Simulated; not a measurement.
This Zn3S2O structure is the end of a relaxation. The cell was found from a structure generator's guess, not taken from experiment.

These are results of DFT PBE, scalar-relativistic, plane waves, PAW, not measurements. Cutoff 420 eV, Γ-centred mesh, Gaussian smearing, no spin polarisation.

```
CELL_PARAMETERS angstrom
3.67071 0.00000 0.00000
-1.83535 3.17893 0.00000
0.00000 0.00000 8.95897
ATOMIC_POSITIONS crystal
Zn 0.00000 0.00000 0.02590
Zn 0.66667 0.33333 0.30472
Zn 0.33333 0.66667 0.66546
S 0.33333 0.66667 0.40522
S 0.00000 0.00000 0.76530
O 0.66667 0.33333 0.08340
```

The zero of energy is the elements' standard structures at the same level (O₂ as a molecule); no fitted shifts are applied.

Question: What space group does it have?

Answer: P3m1 (No. 156), with S and O ordered on zinc blende sites. Conventional cell: a = 3.671 Å, c = 8.959 Å. Around Zn on its first site lie 3 O at 2.18 Å and 1 S at 2.33 Å; Zn on its second site has 1 O at 1.98 Å and 3 S at 2.30 Å; S on its first site has 4 Zn at 2.30–2.33 Å; O is surrounded by 1 Zn at 1.98 Å and 3 Zn at 2.18 Å; 2 more sites not described.

Question: What is its formation energy per atom?

Answer: −0.909 eV/atom.

Question: Is it a metal?

Answer: No, the gap on the 12×12×4 mesh is 0.41 eV.

The last run used a 12×12×4 mesh (in the run's order of axes) for its 6-atom cell and Gaussian smearing of 0.02 eV. Kohn–Sham gaps at this level usually fall short of measured ones. The reference form of S is held partly by dispersion forces, which this level lacks. Symmetry constrained the relaxation, so the result can be a saddle point. Another cell of Zn3S2O relaxed alike, in I-4m2, lies 36 meV/atom lower, so this cell isn't the stable form at this level.

Wall time of the runs with 6 atoms in the input, where recorded: PBE single point, 9.1 s; PBE cell relaxation (3 runs), 65 s to 5.4 min each. They ran on one thread of Intel Xeon at 2.5 GHz (Skylake/Cascade Lake). Launch command: `dft run input.yaml --threads 1 --pin off --max-ram 2560MiB --backend cpu --events-out ev --progress --plain --runs-dir out`. Each time covers all that its run computed. The hosts were shared, so the times are rough. The program was a development build.
